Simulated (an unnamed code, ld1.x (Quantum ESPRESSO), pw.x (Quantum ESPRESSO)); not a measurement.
From atom to crystal: ultrasoft potential for Pt (Z = 78)

ld1.x (Quantum ESPRESSO) 7.5 input, shortened:

```
&input
   title='Pt', zed=78., rel=1, dft='PBE', iswitch=3,
   config='[Xe] 4f14 5d9 6s1 6p0'
 /
 &inputp
   pseudotype=3, tm=.true., lloc=-1, rcloc=2.50,
   nlcc=.true., rcore=2.10,
   which_augfun='PSQ', rmatch_augfun=1.45
 /
6
6S  1  0   1.00   0.00  2.15  2.60  0.0
6S  1  0   0.00   4.30  2.15  2.60  0.0
6P  2  1   0.00   0.00  2.90  4.00  0.0
6P  2  1   0.00   2.75  2.90  4.00  0.0
5D  3  2   9.00   0.00  1.35  1.75  0.0
5D  3  2   0.00   0.10  1.35  1.75  0.0
 &test
   configts(1)='5d9 6s1 6p0'
 /
```

Atomic tests: cutoffs needed: 35 Ry and 55 Ry (the cutoffs (Ry, on a coarse ladder) from which the occupation-weighted sum of valence levels, in a spherical-Bessel basis at the reference potential, stays within 10 and 1 mRy of its value at 400 Ry); ghost test: no extra level below or beside the all-electron valence levels (s, p, d, f tested) (spherical-Bessel basis up to 400 Ry, 20 bohr box); configuration tests: test run stopped at test 1 of 7 (negative rho).

Crystal test: sc Pt in pw.x 7.5, no spin, 12³ k-points, Fermi–Dirac smearing 0.01 Ry, cutoffs 70/560 Ry. The lattice is a test structure that the element need not adopt, and mesh and smearing are coarse.

pw.x input:

```
&control
  calculation='scf', prefix='x', pseudo_dir='./', outdir='./tmp', tstress=.true., disk_io='low'
/
&system
  ibrav=0, nat=1, ntyp=1, ecutwfc=70, ecutrho=560, nbnd=12,
  occupations='smearing', smearing='fd', degauss=0.01
/
&electrons
  conv_thr=1e-09, mixing_beta=0.4, electron_maxstep=70
/
ATOMIC_SPECIES
Pt 1.0 Pt.UPF
CELL_PARAMETERS angstrom
  2.63007484 0.00000000 0.00000000
  0.00000000 2.63007484 0.00000000
  0.00000000 0.00000000 2.63007484
ATOMIC_POSITIONS crystal
Pt 0.0000 0.0000 0.0000
K_POINTS automatic
12 12 12 0 0 0
```

```bash
pw.x < Pt.scf.in > Pt.scf.out
```

Task: How does the run end?

Result: Failed: no self-consistency to 1e-9 Ry within 70 iterations. The largest radius (4.00 bohr) exceeds half the bond length (2.49 bohr), so the spheres overlap, which is one possible source of error among others. Atomic configuration tests: test run stopped at test 1 of 7 (negative rho). The log shows:

```
Message from routine setup:
     using ibrav=0 with symmetry is DISCOURAGED, use correct ibrav instead
     lattice parameter (alat)  =       4.9701  a.u.
     unit-cell volume          =     122.7724 (a.u.)^3
     number of electrons       =        10.00
     number of Kohn-Sham states=           12
     kinetic-energy cutoff     =      70.0000  Ry
     charge density cutoff     =     560.0000  Ry
     scf convergence threshold =      1.0E-09
     Exchange-correlation= PBE
     number of k points=    84  Fermi-Dirac smearing, width (Ry)=  0.0100
     iteration #  1     ecut=    70.00 Ry     beta= 0.40
     total energy              =     -53.91782378 Ry
     estimated scf accuracy    <       0.08693121 Ry
     iteration #  2     ecut=    70.00 Ry     beta= 0.40
     negative rho (up, down):  2.470E-03 0.000E+00
     total energy              =     -53.94503139 Ry
     estimated scf accuracy    <       0.01434100 Ry
     iteration #  3     ecut=    70.00 Ry     beta= 0.40
     total energy              =     -53.85737068 Ry
     estimated scf accuracy    <       0.55325378 Ry
     iteration #  4     ecut=    70.00 Ry     beta= 0.40
     total energy              =     -53.92025948 Ry
     estimated scf accuracy    <       0.01779386 Ry
     [... 62 iterations left out ...]
     iteration # 67     ecut=    70.00 Ry     beta= 0.40
     total energy              =     -53.86767986 Ry
     estimated scf accuracy    <       0.14727821 Ry
     iteration # 68     ecut=    70.00 Ry     beta= 0.40
     total energy              =     -53.92321286 Ry
     estimated scf accuracy    <       0.00331224 Ry
     iteration # 69     ecut=    70.00 Ry     beta= 0.40
     total energy              =     -53.92314143 Ry
     estimated scf accuracy    <       0.00225826 Ry
     iteration # 70     ecut=    70.00 Ry     beta= 0.40
     total energy              =     -53.92327192 Ry
     estimated scf accuracy    <       0.00259416 Ry
     convergence NOT achieved after  70 iterations: stopping
```
